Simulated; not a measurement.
# LaCo2B2 (ThCr2Si2-type structure)

Level of theory: DFT, r²SCAN, scalar-relativistic, collinear spin; plane waves to 500 eV with PAW datasets, 12×12×12 k-mesh, Gaussian smearing of 0.05 eV; PAW files: the program's generated set soft_2.

```yaml
crystal:
  lattice:
    - [-1.79050, 1.79050, 5.14443]
    - [1.79050, -1.79050, 5.14443]
    - [1.79050, 1.79050, -5.14443]
  atoms:
    - { symbol: La, position: [0.00000, 0.00000, 0.00000] }
    - { symbol: Co, position: [0.75000, 0.25000, 0.50000] }
    - { symbol: Co, position: [0.25000, 0.75000, 0.50000] }
    - { symbol: B, position: [0.33065, 0.33065, 0.00000] }
    - { symbol: B, position: [0.66935, 0.66935, 0.00000] }
```

The Crystallography Open Database holds a cell of this formula and space group, from which this one stands far in volume, proportions or bonds. The database's entry of this formula in the relaxed cell's space group, I4/mmm, has axes of 3.619 × 3.619 × 10.223 Å and 13.39 Å³/atom (1987), the relaxed one 3.581 × 3.581 × 10.289 Å and 13.19.

Magnetic state: non-magnetic, site spin moments none.

The cell above was scaled in volume, and shape and atoms were relaxed at each volume within its symmetry. Energies are counted from the cell above.

The cell is relaxed to zero pressure at this level.

| V (Å³/atom) | ΔE (meV/atom) | P from the stress (GPa) |
| --- | --- | --- |
| 12.666 | 9.55 | 6.12 |
| 12.930 | 2.23 | 2.86 |
| 13.194 | 0.00 | -0.09 |
| 13.458 | 2.38 | -2.75 |
| 13.722 | 8.94 | -5.16 |
| 14.118 | 25.71 | -8.33 |

Question: Do the energies and the pressures agree? Compare −ΔE/ΔV between neighbouring points (1 meV/Å³ = 0.1602 GPa) with the mean of their pressures.

Answer: 
```csv
interval (Å³/atom),−ΔE/ΔV (GPa),mean P (GPa)
12.67 to 12.93,4.4,4.5
12.93 to 13.19,1.4,1.4
13.19 to 13.46,-1.4,-1.4
13.46 to 13.72,-4.0,-4.0
13.72 to 14.12,-6.8,-6.7
```
They differ by 0.05 GPa at most.

Question: What do the two routes give for V0, B0 and B0′?

Answer: A third-order Birch–Murnaghan fit of the energies: V0 = 13.19 Å³/atom, B0 = 140 GPa, B0′ = 4.1. A polynomial of P in ln V, with B = −dP/d ln V at P = 0: V0 = 13.19 Å³/atom, B0 = 141 GPa, B0′ = 4.0.

B0·V0 = 140.2 GPa × 13.19 Å³ = 11.53 eV/atom sets the scale: near the minimum ΔE ≈ ½ B0 V0 x², with x = V/V0 − 1, and a pressure of 1.4 GPa squeezes the volume by about 1 %. At the ends of the curve: x = −3.9 % predicts 8.9 meV/atom and the run gives 9.6; x = +7.1 % predicts 28.9 meV/atom and the run gives 25.7. The curve is steeper than the parabola on the compressed side and flatter on the expanded side: the bulk modulus rises with pressure.

For elements this heavy, spin–orbit coupling would shift levels and gaps; it isn't included here. The run is a metal.

The energy and stress routes describe the same smooth equation of state, with a bulk modulus of 140 or 141 GPa. Their agreement supports the numerical consistency of the curve, not the accuracy of the functional. The stiffness probably comes mainly from covalent Co 3d–B 2p bonding within the Co–B layers, with the La ions between them supplying electrons and closed-shell repulsion. That repulsion and the kinetic energy of the confined electrons climb quickly on compression, while bonding overlap fades more gradually on expansion, hence the asymmetric curve.

ThCr2Si2-type compounds can collapse along c when bonds form between layers. Nothing in the curve suggests such a transition within the sampled volumes. Against the database entry, the relaxed cell is shorter in a but longer in c, so neglected thermal expansion alone is an unlikely explanation; the functional's balance of in-plane and interlayer bonding may contribute. The bulk modulus averages over directions and doesn't show how differently the two axes resist compression.

Run times: 6 of the runs behind this (inputs of 5 atoms) took 57 s to 1.7 min of wall time each (median 76 s), on 4 threads of Intel Xeon Platinum 8488C (Sapphire Rapids). Launch command: `dft run input.yaml --threads 4 --pin off --max-ram 8192MiB --backend cpu --events-out ev --progress --plain --runs-dir out`. The hosts were shared, so the times are rough. The program was a development build.
